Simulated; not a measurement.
# CrF2: the effect of functional

The system is CrF2.

```
Cr F
1.0
     3.03648    0.00000    0.00000
    -1.51824    2.62967    0.00000
     0.00000    0.00000    4.89848
Cr F
1 2
Direct
  0.00000 0.00000 0.00000
  0.33333 0.66667 0.25200
  0.66667 0.33333 0.74800
```

Measurements of this composition are mostly on another form, of space group No. 14.

Alike in all runs:

* Program: an electronic-structure code
* Task: band structure
* Potentials or basis: built-in PAW
* k mesh: 7 × 7 × 5
* Occupations: fermi-dirac, width 0.05 eV
* Spin: collinear spin, ferromagnetic start
* Starting moments: [3.0, 0.0, 0.0] μB

**Question.** One run gave: gap on the mesh none; pressure 4.4 GPa; largest force 0.93 eV/Å. Which functional did it use?
A. revPBE
B. r2SCAN
C. BLYP

**Answer.** A.

```tsv
functional	cutoff	gap on the mesh (eV)	pressure (GPa)	largest force (eV/Å)
revPBE	420 eV (not typed: the program's choice for these potentials)	none	4.4	0.93
BLYP	420 eV (not typed: the program's choice for these potentials)	none	3.9	1.00
r2SCAN	500 eV (not typed: the program's choice for these potentials)	0.25	-2.0	1.68
```

Caveats: a cell with one magnetic atom can't hold antiferromagnetic order, which such compounds often take; the PAW data sets come from PBE, with cores solved anew for the run's functional, which leaves a small shift of forces and pressure; semilocal functionals often make such compounds metallic where correlation or magnetic order opens a gap, which also shifts bond lengths (some runs); forces of over 1 eV/Å show positions far from the minimum, so gaps and moduli don't describe the material at rest (some runs); the magnetic or orbital state may not be the lowest (some runs).

A gap of «none» marks a metal or a gap under the smearing width.

Runs at the PBE level aren't shown here.

Wall times with 3 atoms in the input: BLYP band structure, 3.8 s; revPBE band structure, 5 s; r2SCAN band structure, 39 s. They ran on 2 threads of Arm Neoverse V2. Launch command: `dft run input.yaml --threads 2 --pin off --max-ram 5632MiB --backend cpu --events-out ev --progress --plain --runs-dir out`. This isn't a like-for-like benchmark. The hosts were shared, so the times are rough. The program was a development build.
